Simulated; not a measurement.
# InAs (F-43m): modes against biaxial strain in the (001) plane

Wanted: the shifts of the zone-centre modes of InAs (F-43m) with strain.

Program: an electronic-structure code. Level of theory: DFT LDA, scalar-relativistic, plane waves, PAW; PAW set soft_1. Results are calculated unless marked as measured.

The database entry behind the starting cell differs from later determinations by our own check (about 0.4 % short), so it need not match the best structure at ambient conditions.

### 1. The structure

The structure is cubic, space group F-43m (No. 216). Conventional cell: a = 6.036 Å, b = 6.036 Å, c = 6.036 Å, α = 90.00°, β = 90.00°, γ = 90.00°. Nearest to As lie 4 In at 2.61 Å. In has 4 As at 2.61 Å nearest. Farther neighbours are not listed.

Coordinates:

```cif
data_structure
_symmetry_space_group_name_H-M 'P 1'
_symmetry_Int_Tables_number 1
_cell_length_a 4.2681
_cell_length_b 4.2681
_cell_length_c 4.2681
_cell_angle_alpha 60.000
_cell_angle_beta 60.000
_cell_angle_gamma 60.000
_cell_volume 54.98
loop_
_atom_site_label
_atom_site_type_symbol
_atom_site_fract_x
_atom_site_fract_y
_atom_site_fract_z
_atom_site_occupancy
As1 As 0.75000 0.75000 0.75000 1
In2 In 0.00000 0.00000 0.00000 1
```

### 2. Relaxation

Harmonic phonons are second derivatives at a point where the forces vanish, and they are wanted at zero stress, so atoms and cell are relaxed first.

input.yaml reads:

```yaml
crystal:
  lattice:
    - [0.0, 3.018, 3.018]
    - [3.018, 0.0, 3.018]
    - [3.018, 3.018, 0.0]
  atoms:
    - { symbol: As, position: [0.75, 0.75, 0.75] }
    - { symbol: In, position: [0.0, 0.0, 0.0] }
kpoints:
  mp_grid: { grid: [12, 12, 12] }
hamiltonian:
  xc: lda
  pseudopotentials: { kind: paw, paw: { folder: soft_1 }, xc_functional: pbe }
scf:
  occupations: { method: gaussian, width: 0.1 }
output:
  forces: true
  stress: true
  eigenvalues: true
  write_density: true
  write_potential: true
  elf: true
  volumetric_format: npy
relax:
  adjacent_minimum: "off"
  f_tol: 0.005
  max_steps: 80
  cell: { stress_tol: 0.05 }
```

Run with:

```bash
dft run input.yaml --threads 4 --pin off --max-ram 10240MiB --backend cpu --events-out ev --progress --plain --runs-dir out
```

Numbers of over 12 decimals in the logs are rounded to 6 here.

The log of the run:

```text
Engine: dft, aarch64-unknown-linux-gnu
Pseudopotentials: kind: paw
Pseudopotential: As, paw, valence charge 15, recommended cutoff 420 eV (normal), soft_1/As.paw
Pseudopotential: In, paw, valence charge 13, recommended cutoff 420 eV (normal), soft_1/In.paw
Functional definition: SPW92
  exchange = slater_x
  correlation = pw_c
Crystal: 2 atoms, lattice volume = 54.978 Å³
Basis set: ecut = 420 eV, 1067 PW (Γ)
Bands: 18, of which v1, the nominal top of the filled ones, is band 14 counted from 1 (13 counted from 0)
Symmetry: 24 space group operations
Space group: F-43m (ITA 216), of the structure as read, at distance tolerance 3.8e-5 Å
k-points: 72 of 1728 (time reversal used)
Non-local potential: As, projectors of the file, l = 0: 2, l = 1: 2, l = 2: 3, l = 3: 1
Non-local potential: In, projectors of the file, l = 0: 2, l = 1: 2, l = 2: 2, l = 3: 1
PAW form: soft (Blöchl's): semilocal exchange-correlation on the pseudo side does not see the compensation charge
PAW frozen core: As, regenerated for the run's functional, and the local potential with it (the file was generated under x = pbe(κ = 0.804, μ = 0.219515), c = pbe(β = 0.066725))
PAW frozen core: In, regenerated for the run's functional, and the local potential with it (the file was generated under x = pbe(κ = 0.804, μ = 0.219515), c = pbe(β = 0.066725))
PAW one-centre angular grid: As, 590 points (default); XC on 64 Gauss nodes
PAW one-centre angular grid: In, 590 points (default); XC on 64 Gauss nodes
Initial density: superposition of atomic densities (chi_scale 0.1, normalization cell, long waves kept (reshape's long-wave potential 0.00 eV rms))
Initial wavefunctions: pseudopotential atomic-orbital guess
Functional: x = slater, c = lda
SCF iter   1: F=—  HF=-10231.428510 eV  |F-HF|=—  |Δ(HF+E_count)|=         —  Δρ=2.79e-2  dr2=3.80e-1  ethr=3.10e-3  ⟨swp⟩=6.0  Hψ=6483  notcnv=0
preconditioner: auto → none  [insulator: Δε(μ)=0.799 eV  Ē_g=14.686 eV  σ=0.100 eV  W_gap=0.80  n_scr=14 (ndim 8)  ℏωp=21.2 eV  f_vac=0.007  D(μ)=0.03/eV (n_scr^D=0)  ε∞_Penn≈3.1]
SCF iter   2: F=—  HF=-10231.320164 eV  |F-HF|=—  |Δ(HF+E_count)|=   1.08e-1  Δρ=1.24e-2  dr2=6.29e-2  ethr=1.36e-3  ⟨swp⟩=2.0  Hψ=2159  notcnv=0
SCF iter   3: F=—  HF=-10231.305442 eV  |F-HF|=—  |Δ(HF+E_count)|=   1.47e-2  Δρ=2.51e-3  dr2=7.75e-3  ethr=2.25e-4  ⟨swp⟩=2.6  Hψ=2371  notcnv=0
SCF iter   4: F=—  HF=-10231.302143 eV  |F-HF|=—  |Δ(HF+E_count)|=   3.30e-3  Δρ=6.61e-4  dr2=1.15e-4  ethr=2.77e-5  ⟨swp⟩=2.0  Hψ=2305  notcnv=0
SCF iter   5: F=—  HF=-10231.302167 eV  |F-HF|=—  |Δ(HF+E_count)|=   2.41e-5  Δρ=1.75e-4  dr2=5.70e-6  ethr=4.10e-7  ⟨swp⟩=3.0  Hψ=2305  notcnv=0
SCF iter   6: F=—  HF=-10231.302173 eV  |F-HF|=—  |Δ(HF+E_count)|=   6.16e-6  Δρ=1.24e-5  dr2=3.42e-8  ethr=3.57e-10  ⟨swp⟩=8.3  Hψ=9766  notcnv=0
SCF iter   7: F=-10231.302173 eV  HF=-10231.302173 eV  |F-HF|=1.56e-8  |Δ(HF+E_count)|=   1.80e-8  Δρ=4.62e-6  dr2=1.05e-8  ethr=1.22e-10  ⟨swp⟩=8.1  Hψ=8270  notcnv=0
SCF 1 converged in 7 iterations: F = -10231.302173 eV  dr2 = 1.05e-8
  greatest PAW one-centre occupation: 0.999 electrons in one spin orbital (limit 2), on the As atom at site 0 (counted from 0), in its partial waves of l = 2
relax step   1: F+E_penalty+E_count = -10231.30217341 eV  Δ(F+E_penalty+E_count) = +0.000e0 eV  max|allowed force component| = 1.070e-16 eV/Å  Δτ_max = 0.0000 Å  P = -0.302 GPa  Ω = 54.978 Å³  (7 SCF iters, dr2 threshold 1.00e-7 eV, accepted)
Crystal: 2 atoms, lattice volume = 54.604 Å³
Initial density: handed on by an earlier stage of this run
Initial wavefunctions: those handed on with the density
iter 1 solved again at ethr=2.23e-7 eV; its pass at ethr=3.10e-3 eV (dr2=6.26e-5 eV) is discarded
SCF iter   1: F=—  HF=-10231.302474 eV  |F-HF|=—  |Δ(HF+E_count)|=         —  Δρ=2.57e-4  dr2=5.31e-5  ethr=2.23e-7  ⟨swp⟩=2.0  Hψ=7413  notcnv=0
preconditioner: auto → none  [insulator: Δε(μ)=0.728 eV  Ē_g=14.678 eV  σ=0.100 eV  W_gap=0.79  n_scr=14 (ndim 8)  ℏωp=21.3 eV  f_vac=0.084  D(μ)=0.03/eV (n_scr^D=0)  ε∞_Penn≈3.1]
SCF iter   2: F=—  HF=-10231.302460 eV  |F-HF|=—  |Δ(HF+E_count)|=   1.37e-5  Δρ=1.08e-4  dr2=5.90e-6  ethr=1.90e-7  ⟨swp⟩=2.0  Hψ=1557  notcnv=0
SCF iter   3: F=—  HF=-10231.302459 eV  |F-HF|=—  |Δ(HF+E_count)|=   9.73e-7  Δρ=3.81e-5  dr2=8.66e-7  ethr=2.11e-8  ⟨swp⟩=2.0  Hψ=2304  notcnv=0
SCF iter   4: F=-10231.302459 eV  HF=-10231.302459 eV  |F-HF|=4.45e-9  |Δ(HF+E_count)|=   1.27e-7  Δρ=8.15e-6  dr2=1.82e-8  ethr=7.14e-10  ⟨swp⟩=9.9  Hψ=9542  notcnv=0
SCF 2 converged in 4 iterations: F = -10231.302459 eV  dr2 = 1.82e-8
  Residual-converged pass: ⟨swp⟩=1.0  Hψ=1585  notcnv=0  max |occ|·‖R‖ = 7.1e-9 eV (tolerance 1.0e-8 eV)  dr2=1.82e-8  dr2_onsite=7.95e-9  max |Δocc| = 6.4e-11
relax step   2: F+E_penalty+E_count = -10231.30245919 eV  Δ(F+E_penalty+E_count) = -2.858e-4 eV  max|allowed force component| = 3.267e-17 eV/Å  Δτ_max = 0.0000 Å  P = +0.106 GPa  Ω = 54.604 Å³  energy of the carried Pulay correction = +5.320e-5 eV  (4 SCF iters, dr2 threshold 2.00e-7 eV, accepted)
Crystal: 2 atoms, lattice volume = 54.700 Å³
iter 1 solved again at ethr=1.44e-8 eV; its pass at ethr=3.10e-3 eV (dr2=4.04e-6 eV) is discarded
SCF iter   1: F=—  HF=-10231.302478 eV  |F-HF|=—  |Δ(HF+E_count)|=         —  Δρ=6.51e-5  dr2=3.55e-6  ethr=1.44e-8  ⟨swp⟩=2.0  Hψ=7317  notcnv=0
preconditioner: auto → none  [insulator: Δε(μ)=0.722 eV  Ē_g=14.671 eV  σ=0.100 eV  W_gap=0.79  n_scr=14 (ndim 8)  ℏωp=21.3 eV  f_vac=0.086  D(μ)=0.03/eV (n_scr^D=0)  ε∞_Penn≈3.1]
SCF iter   2: F=—  HF=-10231.302477 eV  |F-HF|=—  |Δ(HF+E_count)|=   1.01e-6  Δρ=2.62e-5  dr2=3.67e-7  ethr=1.27e-8  ⟨swp⟩=2.0  Hψ=1562  notcnv=0
SCF iter   3: F=—  HF=-10231.302477 eV  |F-HF|=—  |Δ(HF+E_count)|=   8.68e-8  Δρ=9.71e-6  dr2=5.42e-8  ethr=1.31e-9  ⟨swp⟩=2.0  Hψ=2299  notcnv=0
SCF iter   4: F=-10231.302477 eV  HF=-10231.302477 eV  |F-HF|=1.13e-10  |Δ(HF+E_count)|=   1.00e-8  Δρ=1.82e-6  dr2=9.61e-10  ethr=9.99e-11  ⟨swp⟩=7.8  Hψ=6912  notcnv=0
SCF 3 converged in 4 iterations: F = -10231.302477 eV  dr2 = 9.61e-10
relax step   3: F+E_penalty+E_count = -10231.30247685 eV  Δ(F+E_penalty+E_count) = -1.766e-5 eV  max|allowed force component| = 2.880e-17 eV/Å  Δτ_max = 0.0000 Å  P = -0.001 GPa  Ω = 54.700 Å³  energy of the carried Pulay correction = +3.944e-5 eV  (4 SCF iters, dr2 threshold 2.80e-8 eV, accepted)
Initial wavefunctions: pseudopotential atomic-orbital guess (no wavefunctions were taken with the density)
iter 1 solved again at ethr=6.82e-8 eV; its pass at ethr=3.10e-3 eV (dr2=1.91e-5 eV) is discarded
SCF iter   1: F=—  HF=-10231.302437 eV  |F-HF|=—  |Δ(HF+E_count)|=         —  Δρ=5.01e-6  dr2=2.59e-9  ethr=6.82e-8  ⟨swp⟩=3.0  Hψ=10007  notcnv=0
eigensolver tolerance schedule: the retry pair's looser diagonalisation over-reported the residual by 7385.35 of it (diagonalisation noise at 0.19 of the residual, at the tolerance the schedule requests for it); recorded, not acted on — ethr = c·dr2/N_el stays at c = 1.0e-1
SCF iter   2: F=—  HF=-10231.302436 eV  |F-HF|=—  |Δ(HF+E_count)|=   8.90e-7  Δρ=2.61e-6  dr2=9.36e-10  ethr=9.24e-12  ⟨swp⟩=3.0  Hψ=2688  notcnv=0
SCF iter   3: F=—  HF=-10231.302436 eV  |F-HF|=—  |Δ(HF+E_count)|=  6.00e-10  Δρ=5.70e-7  dr2=1.37e-10  ethr=3.34e-12  ⟨swp⟩=2.9  Hψ=1913  notcnv=0
SCF iter   4: F=-10231.302436 eV  HF=-10231.302436 eV  |F-HF|=3.64e-12  |Δ(HF+E_count)|=  3.64e-11  Δρ=1.51e-7  dr2=7.64e-12  ethr=1.00e-12  ⟨swp⟩=4.0  Hψ=5956  notcnv=0
SCF 4 converged in 4 iterations: F = -10231.302436 eV  dr2 = 7.64e-12
relax step   4: F+E_penalty+E_count = -10231.30243580 eV  Δ(F+E_penalty+E_count) = +4.105e-5 eV  max|allowed force component| = 2.389e-17 eV/Å  Δτ_max = 0.0000 Å  P = -0.002 GPa  Ω = 54.700 Å³  stress off target by 1.52e-3 GPa  SCF on the basis re-selected at this cell (its energy is not comparable with the rows above)  (4 SCF iters)
basis re-selected at this cell: Δ(F+E_penalty+E_count) = +4.105e-5 eV, ΔP = -0.000 GPa vs the last step (what re-selecting the basis moved, of the pressure what is left beyond the Pulay correction that the steps carried, after the strain that the cell walked since its last selection, with what the two solves' SCF thresholds leave and, on support functions, any second-order correction that the steps lacked; it is no m [...]
SCF converged after 4 iterations
Free energy (F): -10231.302436 eV
Harris-Foulkes:  -10231.302436 eV  (|F-HF|=3.64e-12)
Internal energy: -10231.302286 eV  (E = F + TS)
E sigma→0 (E₀):  -10231.302361 eV
Entropy (-TS):   -0.000149 eV (-0.075 meV/atom)
Fermi energy:    7.556940 eV
--- Per-component energies (eV) ---
  E_band       = -323.908764
  E_kinetic    = 318.612271
  E_local      = -3471.973669  (includes V_loc(G=0)·N_el)
  E_nonlocal   = -59.464318
  E_hartree    = 1725.487374
  E_xc         = -212.397231
  E_vxc        = -164.759371  (∫ρ·V_xc dr)
  E_paw        = -6001.858080  (= ΣΔE_a)
  E_vpaw       = -397.298490  (= ΣTr[D̂ρ^β])
  E_aug_tail   = 0.000082  (compensation charges beyond the density's cutoff)
  E_ewald      = -2532.068479
  E_core_change = 2.359764  (= ΣΔE_core)
  E_smearing   = -0.000149  (= −TS)
  E_closure    = -0.000000  (closes the sum)
  Σ components = -10231.302436   (vs F -10231.302436, Δ=0.00e0)
--- Forces (eV/Å), atoms counted from 1 ---
  atom   1  As    -0.00000000     0.00000000    -0.00000000
  atom   2  In    -0.00000000    -0.00000000     0.00000000
  max |Σ_I F_I| component: 4.68e-17 eV/Å
--- Stress (GPa, compression-positive) ---
       -0.001516      -0.000000      -0.000000
       -0.000000      -0.001516       0.000000
       -0.000000      -0.000000      -0.001516
  P = ⅓ Tr σ = -0.0015 GPa (-0.015 kbar)
--- Band table (eV; the first three rows and the last of 72) ---
  k-point 0: bands = [... 10 lower, -4.5071, 7.1124, 7.4992, 7.4992, 7.4992, 11.3397, 11.3397, 11.3397]
  k-point 1: bands = [... 10 lower, -4.4324, 6.1301, 7.4048, 7.4048, 8.2213, 11.3622, 11.4776, 11.4776]
  k-point 2: bands = [... 10 lower, -4.2171, 4.8973, 7.1760, 7.1760, 8.6238, 11.7281, 11.7920, 11.7920]
  k-point 71: bands = [... 10 lower, -2.3912, 1.6729, 4.4770, 4.5506, 11.6601, 11.7171, 12.3976, 13.4863]
--- Relaxed structure (3 steps of the walk, 3 accepted, 1 SCFs on fresh bases) ---
  F+E_penalty+E_count = -10231.30243580 eV   max|allowed force component| = 2.389e-17 eV/Å   (the final SCF, on the basis selected at the relaxed cell)
  cell:  # Å, volume = 54.7002 Å³
    - [0, 3.012912, 3.012912]
    - [3.012912, 0, 3.012912]
    - [3.012912, 3.012912, 0]
  atoms:
    - { symbol: As, position: [0.750000, 0.750000, 0.750000] }
    - { symbol: In, position: [0, 0, 0] }
```

The job ended after 8.9 s (4 threads of Arm Neoverse V1, shared host; peak memory 0.42 GiB).

Step by step:

```
step  energy less that of the first step (eV)  largest force component (eV/Å)  pressure (GPa)  volume (Å³)
   1                                   0.0000                          0.0000           -0.30        54.98
   2                                  -0.0003                          0.0000            0.11        54.60
   3                                  -0.0003                          0.0000            0.00        54.70
  4*                                  -0.0003                          0.0000            0.00        54.70
```

Relaxation steps marked * repeat the geometry before them on a plane-wave basis chosen anew for their cell, so energy and pressure can jump there.

The run keeps the 24 symmetry operations that it works with, so distortions that break them were not tested.

```
conventional cell, symmetrised  before  after  change
                         a (Å)   6.036  6.026  -0.2 %
                         b (Å)   6.036  6.026  -0.2 %
                         c (Å)   6.036  6.026  -0.2 %
              volume (Å³/atom)   27.49  27.35  -0.5 %
```

The relaxed structure:

```xyz
2
Lattice="0.0000 3.0129 3.0129 3.0129 0.0000 3.0129 3.0129 3.0129 0.0000" Properties=species:S:1:pos:R:3 pbc="T T T"
As    4.5194    4.5194    4.5194
In    0.0000    0.0000    0.0000
```

This step gave:

| Item | Value |
| --- | --- |
| pressure | -0.001516 GPa |
| volume per atom | 27.35 Å³ |
| gap on the k-mesh | 0 eV |

Valence density in the ac plane of a cell with a along [110], b along [-110] and c along [001] of the cube at fractional y = 0.000, with atoms of As and In within 0.2 Å of it. It is the smooth field of the valence electrons, not physical close to the nuclei.

Ten steps, logarithmic in the rise over the least value, from '0' (0 e/Å³) to '9' (33 e/Å³), each cell a mean:
```
653100000246653100000246
431000000124431000000124
110000000011110000000011
000000000000000000000000
000000000000000000000000
000000000000000000000000
000000000000000000000000
000000000000000000000000
000001100000000001100000
000012211000000012211000
000126642100000126642100
001149972100001149972100
111248962111111248962111
321123432112321123432112
642111111135642111111135
763100001256763100001256
```
Columns run along a (8.5 Å), rows up along c (6.0 Å), edges of the conventional cell, whose origin can differ from the input's. Atoms in or near the plane, at fractional coordinates: As at (0.75, 0.25), As at (0.25, 0.25), In at (0.50, 0.00), In at (0.00, 0.00).

Electrostatic potential energy in the ac plane of a cell with a along [110], b along [-110] and c along [001] of the cube at fractional y = 0.000, with atoms of As and In within 0.2 Å of it. With pseudopotentials it is smooth inside the atoms' cores, unlike the true potential.

Values in eV, 9 rows by 16 columns, each cell a mean:
```
-29 -16   6  10  11   8  -8 -27 -29 -16   6  10  11   8  -8 -27
 -2   5  10  11  11  10   7   0  -2   5  10  11  11  10   7   0
 10  11  11  11  11  11  11  11  10  11  11  11  11  11  11  11
 12  12  12  11  11  11  12  12  12  12  12  11  11  11  12  12
 12  12  11   9   9  10  11  12  12  12  11   9   9  10  11  12
 12  10   4  -5  -5   0   9  11  12  10   4  -5  -5   0   9  11
  9   8  -5   8  11  -6   6   9   9   8  -5   8  11  -6   6   9
-10   0  -1  -4  -2  -4   2  -8 -10   0  -1  -4  -2  -4   2  -8
-30 -20   4   6   6   6 -11 -29 -30 -20   4   6   6   6 -11 -29
```
Columns run along a (8.5 Å; values clipped at the 3rd and 97th percentile), rows up along c (6.0 Å), edges of the conventional cell, whose origin can differ from the input's. Atoms in or near the plane, at fractional coordinates: As at (0.75, 0.25), As at (0.25, 0.25), In at (0.50, 0.00), In at (0.00, 0.00).

ELF in the ac plane of a cell with a along [110], b along [-110] and c along [001] of the cube at fractional y = 0.000, with atoms of As and In within 0.2 Å of it. It is the smooth field of the valence electrons, not physical close to the nuclei.

Ten even steps from '0' (0.01) to '9' (0.71), each cell a mean:
```
013333333320013333333320
233321112332233321112332
333210001233333210001233
322100000122322100000122
110000000011110000000011
000000000000000000000000
000001110000000001110000
000134542000000134542000
001478875300001478875300
014788888520014788888520
126885478741126885478741
248961148863248961148863
347973259953347973259953
335997789733335997789733
123699997421123699997421
002367774310002367774310
```
Columns run along a (8.5 Å), rows up along c (6.0 Å), edges of the conventional cell, whose origin can differ from the input's. Atoms in or near the plane, at fractional coordinates: As at (0.75, 0.25), As at (0.25, 0.25), In at (0.50, 0.00), In at (0.00, 0.00).

In this step the volume went from 27.49 to 27.35 Å³/atom.

### 3. Tight relaxation

At this level the gap closes at Γ, and partly filled states there would soften the modes. So, after a tight relaxation on a Γ-centred mesh that is not shown, the volume is relaxed again on 12×12×12 points shifted off Γ, the mesh of all runs that follow.

input.yaml reads:

```yaml
crystal:
  lattice:
    - [0.0, 3.0129116593, 3.0129116593]
    - [3.0129116593, 0.0, 3.0129116593]
    - [3.0129116593, 3.0129116593, 0.0]
  atoms:
    - { symbol: As, position: [0.75, 0.75, 0.75] }
    - { symbol: In, position: [0.0, 0.0, 0.0] }
kpoints:
  mp_grid: { grid: [12, 12, 12], shift: [0.5, 0.5, 0.5] }
hamiltonian:
  xc: lda
  pseudopotentials: { kind: paw, paw: { folder: soft_1 }, xc_functional: pbe }
scf:
  occupations: { method: gaussian, width: 0.015 }
output:
  forces: true
  stress: true
  eigenvalues: true
relax:
  adjacent_minimum: "off"
  f_tol: 0.001
  max_steps: 60
  cell: { stress_tol: 0.01, fix: [shape] }
```

The log of the run:

```text
[...]
k-point 181: bands = [... 10 lower, -2.9568, 1.6471, 5.9293, 6.4053, 8.8639, 11.9039, 12.3294, 14.4356]
--- Relaxed structure (2 steps of the walk, 2 accepted, 1 SCFs on fresh bases) ---
[...]
cell:  # Å, volume = 54.6936 Å³
    - [0, 3.012789, 3.012789]
    - [3.012789, 0, 3.012789]
    - [3.012789, 3.012789, 0]
  atoms:
    - { symbol: As, position: [0.749981, 0.749981, 0.749981] }
    - { symbol: In, position: [1.8644640038842665e-5, 1.8644640038842665e-5, 1.8644640038842665e-5] }
[key lines of the parts left out:]
SCF converged after 7 iterations
Free energy (F): -10231.302744 eV
Fermi energy:    7.657223 eV
P = ⅓ Tr σ = 0.0018 GPa (0.018 kbar)
```

Wall time 16 s (4 threads); peak memory 0.51 GiB; 61 s of CPU time.

Little changed from the start: no atom moved by 0.005 Å and no cell edge by 0.1 %.

Numbers from this step:

- pressure: 0.001819 GPa
- gap on the k-mesh: 0.3625 eV

The largest force component left is 0.48 meV/Å and the pressure is 0.002 GPa, within the tolerances set. The cell now holds 27.35 Å³/atom.

(Continued in part 2 of 2.)

[Logs are printed without paths, hosts, clocks, repeated set-up lines and the standing remarks that a program may print on its own settings, such as how far it seeks lower states.]

[Hosts, paths, dates, database ids (printed as entryN), source tags and the programs' standing remarks are cut or masked in the printed files.]
